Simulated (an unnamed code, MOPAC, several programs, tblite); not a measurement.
WSe2 (bilayer, stacking AA) from semi-empirical methods to plane-wave DFT

A WSe2 bilayer, stacking AA, relaxed with r2SCAN+rVV10 in the unnamed code, was computed with several methods. The sheet's in-plane cell has a = 3.298 Å, b = 3.298 Å (γ = 120.0°), and its outermost atoms lie 10.53 Å apart along the normal. W has 6 Se at 2.53 Å; Se has 3 W at 2.53 Å. No spin polarisation. The prototype was imposed, so other structures may be more stable.

```
W Se
1.0
     3.29795    0.00000    0.00000
    -1.64897    2.85611    0.00000
     0.00000    0.00000   44.81555
W Se
2 4
Direct
  0.33333 0.66667 0.23211
  0.33333 0.66667 0.39267
  0.66667 0.33333 0.26929
  0.66667 0.33333 0.19496
  0.66667 0.33333 0.42982
  0.66667 0.33333 0.35550
```
Periodic in the plane only; c spans the vacuum.

Gaps and times are for a single point on this cell. Times are rough, from shared hosts (Arm Neoverse V1), and each method has its own mesh and cell size. PM7 (MOPAC): levels, charges or heat of formation failed a check of plausibility, so no values are given. PM7 (MOPAC), GFN1-xTB (tblite), GFN2-xTB (tblite) treat a cluster of cells at its zone centre, which samples few k points: where these miss a band edge, the gap comes out too large for that reason alone. Gaps from k meshes are read at a limited set of points (mesh, symmetry points, PBE's band edges), so each method's own least gap may be somewhat smaller. xTB and the PM methods were fitted mostly to molecules, and can miss a solid's gap by electronvolts. d marks a direct gap, i an indirect one (no mark: not told apart), a dash a value that wasn't computed or didn't pass its checks.

```csv
method,kind,gap (eV),atoms computed,processor time
GFN1-xTB (tblite),tight binding,2.02,54,–
GFN2-xTB (tblite),tight binding,1.14,54,–
light PBE (260 eV and a coarse mesh),light plane-wave,1.56 i,6,12 s
PBE,semilocal,1.55 i,6,62 s
r2SCAN,semilocal,1.69 d,6,2.3 min
PM7 (MOPAC),semi-empirical,–,54,–
```

Against r2SCAN (1.69 eV) and with closed or daggered gaps left aside, the nearest gap at the points sampled is that of light PBE (260 eV and a coarse mesh) (-0.13 eV) and the farthest that of GFN2-xTB (tblite) (-0.55 eV). r2SCAN is only a yardstick of convenience: semilocal gaps usually lie below measured ones, which GLLB-SC and hybrids aim to mend.

Runs without a result: GLLB-SC (GPAW) (single point).

Spin-orbit coupling is left out, which matters wherever the heavy atoms make up the band edges.
